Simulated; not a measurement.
**TiRu: reading a single point**

```
Ru Ti
1.0
     2.98240   -0.00030    0.00160
    -0.00030    2.98416    0.00031
     0.00179    0.00035    3.34684
Ru Ti
1 1
Direct
  0.00220 0.04602 0.92807
  0.49867 0.51802 0.47275
```

Method: PBE, no spin polarisation; PAW, plane waves to 420 eV, 6×6×5 (shifted by 0.5, 0, 0.5 steps) mesh, methfessel-paxton occupations (width 0.1138 eV), atoms fixed.

Q: Describe some of the short contacts.

A: Ru–Ti at 2.55 Å: least valence density 0.39 e/Å³ and ELF 0.22 there. Ru–Ru at 2.98 Å: least valence density 0.29 e/Å³ and ELF 0.38 there. Ti–Ti at 2.98 Å: least valence density 0.18 e/Å³ and ELF 0.23 there. Both are smooth PAW fields, read partly inside the augmentation spheres.

Q: What does the stress say?

A: The pressure is 0.0 GPa (compression positive), so with the atoms held at these fractions the cell is close to zero pressure. The principal stresses -16.0, 7.4, 8.7 GPa differ, so its shape would change too.

Q: What is the formation energy?

A: -0.59 eV an atom against the elements' usual phases (free molecules for gases, crystals otherwise, with no correction for O₂ or N₂), so it is bound against them; other compounds may still compete. Relaxing would lower it.

Q: Which element gives electrons and which takes them?

A: Bader charges in e: Ti +1.30, Ru -1.30. In the mean Ti gives up most and Ru takes most.

Q: Is there a gap?

A: It is a metal, with about 0.67 states/eV a cell as the mean within 0.25 eV of the Fermi level, mostly Ti d (43 %) and Ru d (39 %).

Origin: a cell with some sites substituted, so it need not be a known compound. Caveats: the k mesh is coarse if the cell is a metal.

The run behind this (2 atoms in its input) took 23 s on one thread (processor not recorded). The program was a development build.
